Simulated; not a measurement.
RbH, CsCl type, relaxed with r2SCAN. It is cubic, Pm-3m (No. 221); conventional cell a = 3.568 Å, 22.72 Å³ an atom. Rb has 8 H at 3.09 Å; H has 8 Rb at 3.09 Å.

The axes x, y and z are those of this cell:
```
Rb H
1.0
     3.56842    0.00000    0.00000
     0.00000    3.56842    0.00000
     0.00000    0.00000    3.56842
Rb H
1 1
Cartesian
  0.0000 0.0000 0.0000
  1.7842 1.7842 1.7842
```

Unstrained: PBE gives an indirect gap of 2.370 eV, from R to X; the least direct gap is 3.235 eV at X. The r2SCAN gap is indirect, 2.942 eV (R to X), below the direct gap of 3.813 eV at X. With HSE06 the valence top lies at R and the conduction bottom at X, 3.317 eV higher; the smallest vertical gap, at X, is 4.301 eV. Meshes: PBE 8×8×8, r2SCAN 8×8×8, HSE06 6×6×6. Strains are changes of length per length, and xy shears are angles. After each strain the atoms were relaxed again with r2SCAN within the symmetry that the strain leaves, so tilts or polar shifts that break it weren't tested; points keep the names that they have in the unstrained zone. These are computed values for a spin-unpolarised cell that may be hypothetical; none is a measurement.

**Question.** Apply uniaxial -0.34 % along z, other directions held. How far does the gap move, against the unstrained cell?

**Answer.** PBE: the gap goes from 2.370 to 2.370 eV (0.000 eV). r2SCAN: the gap goes from 2.942 to 2.943 eV (+0.001 eV). HSE06: the gap goes from 3.317 to 3.319 eV (+0.002 eV). The r2SCAN energy rises by 0.1 meV an atom.

**Question.** Estimate what xy shear, engineering strain (angle) -2.86 % does to the gap.

**Answer.** PBE: the gap goes from 2.370 to 2.369 eV (-0.001 eV). r2SCAN: the gap goes from 2.942 to 2.941 eV (-0.001 eV). HSE06: the gap goes from 3.317 to 3.317 eV (0.000 eV). The r2SCAN energy rises by 0.4 meV an atom.

**Question.** One strain changed the r2SCAN stress by xx -0.71, yy +0.03, zz +0.03 GPa (compression positive) and the gap by -0.068 eV (PBE), -0.071 eV (r2SCAN), -0.072 eV (HSE06). Which kind of strain was it, and roughly how large?

**Answer.** Uniaxial +1.48 % along x, other directions held. The pattern of the stress gives the kind; the size needs the stiffness, so it is an estimate.

The meshes of the hybrids are coarse, so their gaps aren't converged to the digits shown.

Cost: 15 timed runs behind this (inputs of 2 atoms) needed 1.4 s to 2 min of wall time each (median 6.1 s), on 2 to 4 threads (processor not recorded). For example: PBE band structure, 1.4 s on 2 threads; PBE single point (3 runs), 2.9 to 5 s each on 4 threads; PBE relaxation, 5.8 s on 2 threads; r2SCAN relaxation, 6.1 s on 2 threads; r2SCAN single point (4 runs), 3.1 to 7.7 s each on 2 to 4 threads; HSE06 single point (4 runs), 33 s to 2 min each on 2 to 4 threads. Launch command of the longest: `dft run input.yaml --threads 4 --pin off --max-ram 3686MiB --backend cpu --events-out ev --progress --plain --runs-dir out`. Each time covers all that its run computed. The program was a development build.
